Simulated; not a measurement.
The elements of this relaxed trial crystal are hidden behind letters.

```
lattice vectors (Å)
   1.4954    0.8634    4.8310
  -1.4954    0.8634    4.8310
   0.0000   -1.7267    4.8310
fractional positions
X 0.7514 0.7514 0.7514
X 0.2486 0.2486 0.2486
Z 0.0000 0.0000 0.0000
```

All numbers below come from DFT PBE, scalar-relativistic, plane waves, PAW. Cutoff 420 eV, Γ-centred 18×18×18 mesh (3-atom cell), Gaussian smearing of 0.10 eV, no spin polarisation.

- Space group: R-3m (No. 166)
- Conventional cell: a = 2.991 Å, c = 14.493 Å
- Volume per atom: 12.47 Å³
- Density: 9.05 g/cm³
- Formation energy: −0.07 eV/atom
- Gap on the 18×18×18 mesh of the 3-atom cell: 0 eV (a metal)

Energies are uncorrected and count from the elements' standard states at the same level.

Q: X is a d-block element of period 5 and Z is a p-block element of period 2. Which elements are they?

A: X = Mo, Z = C, so the formula is Mo2C, here in the anti-cadmium chloride type. Density times volume gives a mean mass of 9.05 × 12.47/1.6605 = 68.0 u per atom, and this set has 68.0 u. Among the elements that the hints allow, noble gases aside, only these give it. Mo is surrounded by 3 C at 2.12 Å and 12 Mo at 2.94–3.00 Å; C has 6 Mo at 2.12 Å.

This cell was reached by moving the atoms of another relaxed cell at random and relaxing again, last within the group found; it had no such test of its own.

Wall time of the runs with 3 atoms in the input, where recorded: PBE single point (2 runs), 1.6 to 4.4 s each; PBE cell relaxation (2 runs), 25 s to 1.9 min each. They ran on one thread of Arm Neoverse V2. This isn't a like-for-like benchmark. The hosts were shared, so the times are rough. The program was a development build.
